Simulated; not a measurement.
The calculation used DFT PBE, scalar-relativistic, plane waves, PAW. All cells share a 420 eV cutoff and Γ-centred k meshes spaced at most about 0.3 Å⁻¹ (about 0.25 or finer for metals, 2π included). No spin polarisation.

These are static total energies at zero pressure.

Question: Order these relaxed structures of Zn5S3O2 by energy, lowest first, with the energy over the lowest of them.
A.

```
CELL_PARAMETERS angstrom
-1.82473 1.82473 12.49371
1.82473 -1.82473 12.49371
1.82473 1.82473 -12.49371
ATOMIC_POSITIONS crystal
Zn 0.69309 0.69309 0.00000
Zn 0.11451 0.11451 0.00000
Zn 0.50000 0.50000 0.00000
Zn 0.88549 0.88549 0.00000
Zn 0.30691 0.30691 0.00000
S 0.05731 0.55731 0.50000
S 0.44269 0.94269 0.50000
S 0.25000 0.75000 0.50000
O 0.84628 0.34628 0.50000
O 0.65372 0.15372 0.50000
```

B.

```
CELL_PARAMETERS angstrom
1.70779 0.98600 13.70736
-1.70779 0.98600 13.70736
0.00000 -1.97199 13.70736
ATOMIC_POSITIONS crystal
Zn 0.38933 0.38933 0.38933
Zn 0.00000 0.00000 0.00000
Zn 0.61067 0.61067 0.61067
Zn 0.20374 0.20374 0.20374
Zn 0.79626 0.79626 0.79626
S 0.90732 0.90732 0.90732
S 0.50000 0.50000 0.50000
S 0.09268 0.09268 0.09268
O 0.69424 0.69424 0.69424
O 0.30576 0.30576 0.30576
```

Answer: A (0 meV/atom), B (285 meV/atom). Forms: A I-4m2; B R-3m. Counting O or S atoms around Zn (for each partner element, those within 1.25 times its shortest distance or 1.15 times the sum of covalent radii, where it is the nearest in units of that sum or under 1.3; the shortest distance is added where it exceeds 1.18 times the sum of covalent radii; a slash parts the counts of unlike sites): A has Zn 4; B has Zn 6/6 from 2.3 Å. Both come from invented guesses. Shaken at random and relaxed again, A came back. The lowest form computed isn't among them: it has S and O ordered on zinc blende sites, space group Imm2 (No. 44), 16.6 Å³/atom and lies 15 meV/atom below the best shown.

Cells without such a test can be saddle points. Some candidate types were left out of the draw beforehand, so a known form may be missing.
